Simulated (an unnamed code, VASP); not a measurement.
Two plane-wave programs on MoS2

Contents of INCAR:

```
SYSTEM = MoS2
PREC = Accurate ; ENCUT = 520
EDIFF = 1E-6 ; ISMEAR = 0
SIGMA = 0.04 ; LREAL = .FALSE.
LASPH = .TRUE. ; NELM = 100
ALGO = Normal ; ISIF = 2
LWAVE = .FALSE. ; LCHARG = .TRUE.
LDIPOL = .TRUE. ; IDIPOL = 3
DIPOL = 0.5 0.5 0.376 ; GGA = PS
IVDW = 12 ; LELF = .TRUE.
LVHAR = .TRUE. ; LVACPOTAV = .TRUE.
NBANDS = 20
```

KPOINTS

```
Automatic mesh
0
G
  12 12 1
  0 0 0
```

POSCAR

```
MoS2
1.0
    3.1461890182      0.0000000000      0.0000000000
   -1.5730945091      2.7246796149      0.0000000000
    0.0000000000      0.0000000000     24.5200000000
S Mo
2 1
Direct
    0.6666666667      0.3333333333      0.3125852100
    0.6666666667      0.3333333333      0.4391429477
    0.3333333333      0.6666666667      0.3759652642
```

Input for the unnamed code:

```yaml
crystal:
  lattice:
    - [3.1461890182, 0.0, 0.0]
    - [-1.5730945091, 2.7246796149, 0.0]
    - [0.0, 0.0, 24.52]
  atoms:
    - { symbol: S, position: [0.6666666667, 0.3333333333, 0.31258521] }
    - { symbol: Mo, position: [0.3333333333, 0.6666666667, 0.3759652642] }
    - { symbol: S, position: [0.6666666667, 0.3333333333, 0.4391429477] }
basis:
  ecutwfc: 420
kpoints:
  mp_grid: { grid: [12, 12, 1] }
hamiltonian:
  xc: pbesol
  dispersion: d3bj
scf:
  occupations: { method: gaussian, width: 0.04 }
  n_extra_bands: 7
  max_iter: 160
output:
  forces: true
  eigenvalues: true
  write_density: true
  write_potential: true
  elf: true
  volumetric_format: npy
efield:
  axis: 3
  dipole_correction: true
```

Alike in both runs: task single point; functional PBEsol; dispersion D3(BJ); k mesh 12 × 12 × 1; occupations gaussian, width 0.04 eV; no spin polarisation.

|  | VASP | unnamed code |
| --- | --- | --- |
| version | VASP 6.6.1 | unnamed code |
| potentials or method | VASP PAW PBE potentials, release 64 (S, Mo_sv) | scalar-relativistic, plane waves, PAW |
| plane-wave cutoff (eV) | 520 | 420 |
| valence electrons in the cell | 26 | 26 |

```csv
,VASP,unnamed code,unnamed code less VASP
gap on the k mesh at the Fermi level (eV),1.78,1.78,-0.005
least direct gap on the mesh (eV),1.78,1.78,-0.005
rms of the force components (eV/Å),0.038,0.038,-0.0004
```

Caveats: the PAW data sets were made with another functional, which shifts forces and pressure a little (VASP). A hybrid or GW would open this gap; PBEsol tends to underestimate it.

How long it took:

- unnamed code: 4.7 s of wall time on 2 threads of an Intel Xeon Platinum 8488C (Sapphire Rapids), started by `dft run input.yaml --threads 2 --pin off --max-ram 5120MiB --backend cpu --events-out ev --progress --plain --runs-dir out`.

Each time is that of a single run on a host shared with other jobs, which can slow it. A run may also have computed things that aren't shown. The unnamed code was a development build. These times show the scale of the cost.
